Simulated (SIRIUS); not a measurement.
PtS:

```
Pt S
1.0
     0.00000    2.66755    2.66755
     2.66755    0.00000    2.66755
     2.66755    2.66755    0.00000
Pt S
1 1
Direct
  0.50000 0.50000 0.50000
  0.00000 0.00000 0.00000
```

The cell comes from a database or a generator and needn't be the stable form of this composition.

Base run:

- Program: SIRIUS 7.10.0
- Functional: PBE
- Potentials or basis: GBRV 1.5 PBE (ultrasoft)
- Cutoff: 557 eV
- Density cutoff: 5442 eV
- k mesh: 9 × 9 × 9
- Occupations: fermi-dirac, width 0.05 eV
- Spin: no spin polarisation

Its results: band gap on the k mesh none (metal or under the smearing width); pressure -16.7 GPa.

Q: The run is repeated on the same cell with these changes: potentials or basis from GBRV 1.5 PBE (ultrasoft) to PseudoDojo 0.4.1 PBE standard (scalar relativistic); cutoff from 557 eV to 1152 eV; density cutoff from 5442 eV to 4606 eV; valence electrons from 22 to 24. What comes out?

A: Band gap on the k mesh none (metal or under the smearing width); pressure -16.3 GPa.

Timing: of two timed runs behind this (PBE single point; inputs of 2 atoms), the shorter took 24 s of wall time and the longer 68 s, on one thread of Arm Neoverse V1. The hosts were shared with other jobs.
